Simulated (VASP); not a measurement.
Input of a VASP 6.6.1 run:

INCAR

```
SYSTEM = SiS2
PREC     = Accurate       ! precision mode
ENCUT    = 520            ! plane-wave cutoff, eV
EDIFF    = 1E-6           ! SCF threshold, eV
ISMEAR   = 0              ! smearing method
SIGMA    = 0.01           ! smearing width, eV
LREAL    = .False.        ! projectors in reciprocal space
LASPH    = .True.         ! aspherical terms in the spheres
NELM     = 100            ! most SCF steps
ALGO     = Normal         ! electronic algorithm
ISIF     = 2              ! what is computed and relaxed
LWAVE    = .False.        ! write WAVECAR
LCHARG   = .False.        ! write CHGCAR
LDIPOL   = .True.       
IDIPOL   = 3            
DIPOL    = 0.5 0.5 0.500
GGA      = PE             ! functional
IVDW     = 12             ! dispersion correction
NBANDS   = 15             ! bands
```

The input KPOINTS:

```
regular mesh
0
Gamma
  12 12 1
  0 0 0
```

POSCAR

```
SiS2
1.0
    3.2164314922      0.0000000000      0.0000000000
   -1.6082157461      2.7855113817      0.0000000000
    0.0000000000      0.0000000000     32.0000000000
Si S
1 2
Direct
    0.0000000000      0.0000000000      0.5000000000
    0.3333333333      0.6666666667      0.5454562576
    0.3333333333      0.6666666667      0.4545437424
```

Potentials or basis: VASP PAW PBE potentials, release 64 (Si, S).

Run with:

```sh
$ cat potpaw_PBE.64/Si/POTCAR potpaw_PBE.64/S/POTCAR > POTCAR
$ mpirun -np 1 vasp_std > vasp.out
```

(1) Estimate the dispersion energy per atom.

(2) Predict the largest force.

(3) Estimate the band gap on the k mesh.

Results:

(1) -0.257 eV.

(2) 0.033 eV/Å.

(3) 0.13 eV, indirect (least direct gap 1.12 eV).

The PBE+D3(BJ) single point behind this (3 atoms in its input) needed 2.4 min of wall time on one MPI rank of AMD EPYC 7R13 (Zen 3). The host was shared, so the time is rough.
